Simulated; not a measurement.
Geometry optimisation: input, command and trajectory.

```yaml
crystal:
  lattice:
    - [4.9808791797, 0.0, 0.0]
    - [1.0492752085, 4.175179987, 0.0]
    - [-2.267688693, 0.2104368967, 4.3486646379]
  atoms:
    - { symbol: Ba, position: [0.7269033209, 0.607943098, 0.322128625] }
    - { symbol: Mg, position: [0.965332324, 0.9851809423, 0.7233428698] }
    - { symbol: H, position: [0.5230910261, 0.2634947485, 0.2931283766] }
    - { symbol: H, position: [0.6374994696, 0.5035861333, 0.6895609573] }
    - { symbol: H, position: [0.3808315217, 0.0540575414, 0.8479531228] }
    - { symbol: H, position: [0.4097398022, 0.8384231452, 0.659153701] }
basis:
  ecutwfc: 420
kpoints:
  mp_grid: { grid: [4, 4, 4] }
hamiltonian:
  xc: pbesol
scf:
  occupations: { method: gaussian, width: 0.1 }
  lower_state_search: "off"
output:
  forces: true
  stress: true
  eigenvalues: true
relax:
  adjacent_minimum: "off"
  f_tol: 0.04
  max_steps: 70
  cell: { stress_tol: 0.4 }
```

```bash
dft run input.yaml --threads 1 --pin off --max-ram 2560MiB --backend cpu --events-out ev --progress --plain --runs-dir out
```

Computed with an electronic-structure code, DFT PBEsol, scalar-relativistic, plane waves, PAW.

Of 26 frames 10 are shown, positions in Å and forces in eV/Å; the SCF threshold varies from step to step. Steps run on the plane waves of an earlier cell, with a Pulay correction in the pressure. The basis is chosen afresh for the last frame, the zero of the energies, and at times for earlier ones too; energy and pressure can step there, also at an unchanged geometry. Here that happened at step 22 (-18 meV/atom, 1.0 GPa); frames between the last choice of the basis and such a step carry an error that grows, as the cell changes, to that size.

```xyz
6
Lattice="4.9809 0.0000 0.0000 1.0493 4.1752 0.0000 -2.2677 0.2104 4.3487" Properties=species:S:1:pos:R:3:forces:R:3 pbc="T T T" step=1 free_energy_over_end_meV_per_atom=997.11 pressure_GPa=5.38
Ba    3.5280    2.6061    1.4008    1.7450    0.2286   -4.5405
Mg    4.2016    4.2655    3.1456   -0.1182    2.4971    3.0058
H     2.2172    1.1618    1.2747   -1.2191   -2.3798    0.3154
H     2.1400    2.2477    2.9987   -0.8573    0.1343    1.0570
H     0.0307    0.4041    3.6875    0.3569   -0.5247   -0.7032
H     1.4258    3.6393    2.8664    0.0927    0.0446    0.8656
6
Lattice="4.9319 0.1741 -0.0468 1.1849 4.2692 0.0719 -2.2789 0.2192 4.4221" Properties=species:S:1:pos:R:3:forces:R:3 pbc="T T T" step=4 free_energy_over_end_meV_per_atom=410.45 pressure_GPa=3.75
Ba    3.7315    2.7593    0.9856    0.0010   -0.3340    0.2318
Mg    3.9917    4.8149    3.4634   -0.6834    0.5337    0.0219
H     2.1299    0.9357    1.3929    0.0562   -0.4347    0.1777
H     2.1291    2.5503    3.1101    0.2123   -0.3247   -0.0802
H     0.1771    0.2964    3.4933   -0.6409    2.3893    0.9488
H     1.6072    3.9392    3.2516    1.0546   -1.8296   -1.3000
6
Lattice="4.9484 0.2824 -0.1917 1.2792 4.4256 0.2919 -2.4084 0.4376 4.6612" Properties=species:S:1:pos:R:3:forces:R:3 pbc="T T T" step=7 free_energy_over_end_meV_per_atom=317.17 pressure_GPa=0.22
Ba    3.8227    2.8443    1.0988    0.0455   -0.0174    0.1241
Mg    3.7053    5.2557    3.7455   -0.0149   -0.0344   -0.0412
H     2.2587    0.8163    1.5237    0.0668    0.0349    0.0298
H     2.1523    2.7952    3.2839   -0.0928    0.0233    0.0196
H     0.0499    0.7539    3.5445   -0.0235   -0.0269    0.0454
H     1.6867    4.5057    3.5332    0.0184    0.0205   -0.1776
6
Lattice="4.8755 0.6334 -0.0412 1.5580 4.6063 0.4091 -2.2289 0.3722 4.6084" Properties=species:S:1:pos:R:3:forces:R:3 pbc="T T T" step=9 free_energy_over_end_meV_per_atom=305.84 pressure_GPa=-0.35
Ba    4.1183    3.2312    1.3797   -0.0077   -0.0836    0.0047
Mg    4.0193    5.6845    3.9793    0.0886    0.0539    0.0550
H     2.5717    1.1113    1.6673   -0.0208   -0.0355   -0.1081
H     2.1776    3.0226    3.4072   -0.0344    0.0497    0.0184
H     0.0840    0.8072    3.4882   -0.0894    0.0832    0.1176
H     1.9805    4.7498    3.5510    0.0637   -0.0677   -0.0875
6
Lattice="4.5032 0.8957 -0.0068 1.6995 4.7096 0.4154 -2.0183 0.2542 4.4231" Properties=species:S:1:pos:R:3:forces:R:3 pbc="T T T" step=12 free_energy_over_end_meV_per_atom=291.79 pressure_GPa=0.12
Ba    4.2331    3.3905    1.4276    0.0242   -0.0283   -0.0350
Mg    4.0705    5.9172    3.8635    0.0311    0.0005   -0.1064
H     2.4767    1.2457    1.4956    0.0616    0.0314   -0.0781
H     1.9344    3.1143    3.1854   -0.1578    0.0425    0.0675
H    -0.0274    0.8135    3.5575   -0.1803   -0.1539   -0.0812
H     2.1123    4.9998    3.4334    0.2213    0.1077    0.2332
6
Lattice="4.5499 1.2591 0.2047 2.0139 4.7937 0.5566 -1.8396 0.1899 4.0743" Properties=species:S:1:pos:R:3:forces:R:3 pbc="T T T" step=15 free_energy_over_end_meV_per_atom=161.72 pressure_GPa=2.31
Ba    4.5270    3.6323    1.5504    0.2162    0.2496    0.1139
Mg    4.5948    6.3279    3.7601    0.2324   -0.5938   -0.1644
H     2.9057    1.6090    1.2724   -0.0052   -0.1653    0.0143
H     1.8383    3.1489    3.1256   -0.2920    0.7574   -0.0049
H    -0.2693    0.7283    3.5511   -0.7786    0.2775    0.4222
H     3.0275    5.4045    3.7003    0.6271   -0.5254   -0.3811
6
Lattice="4.6481 1.4915 0.4246 2.2295 4.9168 0.6383 -1.6824 0.1246 3.9483" Properties=species:S:1:pos:R:3:forces:R:3 pbc="T T T" step=18 free_energy_over_end_meV_per_atom=34.99 pressure_GPa=0.16
Ba    4.8336    3.9033    1.7478   -0.0813    0.2089   -0.0070
Mg    5.0767    6.5402    3.8676   -0.0379   -0.0892    0.1498
H     3.1836    1.7920    1.3456    0.0179   -0.0900   -0.0225
H     1.9168    3.4068    3.2200   -0.0286   -0.0081   -0.0230
H    -0.4408    0.8200    3.7635   -0.1485    0.0988    0.1173
H     3.6689    5.4053    3.6369    0.2784   -0.1204   -0.2145
6
Lattice="4.5525 1.4379 0.4067 2.1644 4.9539 0.5561 -1.6568 0.0697 4.1027" Properties=species:S:1:pos:R:3:forces:R:3 pbc="T T T" step=20 free_energy_over_end_meV_per_atom=27.78 pressure_GPa=-0.12
Ba    4.7205    3.9763    1.6427   -0.0196    0.0071   -0.0179
Mg    4.9308    6.5397    3.8643    0.0236   -0.0336    0.0250
H     3.1725    1.7009    1.4122   -0.0018    0.0311   -0.0161
H     1.8098    3.3345    3.2785    0.0026    0.0112    0.0185
H    -0.5322    0.7697    4.0168    0.0536   -0.0036   -0.0018
H     3.6681    5.2776    3.5803   -0.0582   -0.0121   -0.0077
6
Lattice="4.6436 1.5976 0.4891 2.3174 5.0256 0.6803 -1.6196 0.1102 3.9780" Properties=species:S:1:pos:R:3:forces:R:3 pbc="T T T" step=23 free_energy_over_end_meV_per_atom=2.22 pressure_GPa=0.60
Ba    4.8620    4.1116    1.8131   -0.0013    0.0123    0.0066
Mg    5.1947    6.7319    4.0329    0.0069    0.0002    0.0176
H     3.2740    1.8124    1.4129    0.0093    0.0018   -0.0012
H     1.9607    3.4915    3.3006   -0.0111   -0.0064   -0.0083
H    -0.4480    0.8857    3.8244    0.0057   -0.0040   -0.0077
H     3.8870    5.5238    3.6740   -0.0094   -0.0040   -0.0069
6
Lattice="4.7310 1.6854 0.5723 2.4094 5.1407 0.7518 -1.5831 0.1313 3.8568" Properties=species:S:1:pos:R:3:forces:R:3 pbc="T T T" step=26 free_energy_over_end_meV_per_atom=0.00 pressure_GPa=0.13
Ba    4.9632    4.2397    1.9139    0.0035    0.0188    0.0173
Mg    5.3617    6.9455    4.1443    0.0070   -0.0064   -0.0034
H     3.4155    1.8554    1.4364    0.0181    0.0118    0.0014
H     2.0664    3.5955    3.2829   -0.0081    0.0248    0.0046
H    -0.3973    0.9483    3.6802   -0.0076   -0.0277   -0.0150
H     4.0681    5.7416    3.7072   -0.0129   -0.0213   -0.0048
```

The start is a random arrangement. At the end the space group is C2 (tolerance 0.05 Å).

Time: 3.1 min on 1 thread of Arm Neoverse V2 (shared host), peak memory 0.39 GiB.

The k mesh is coarse.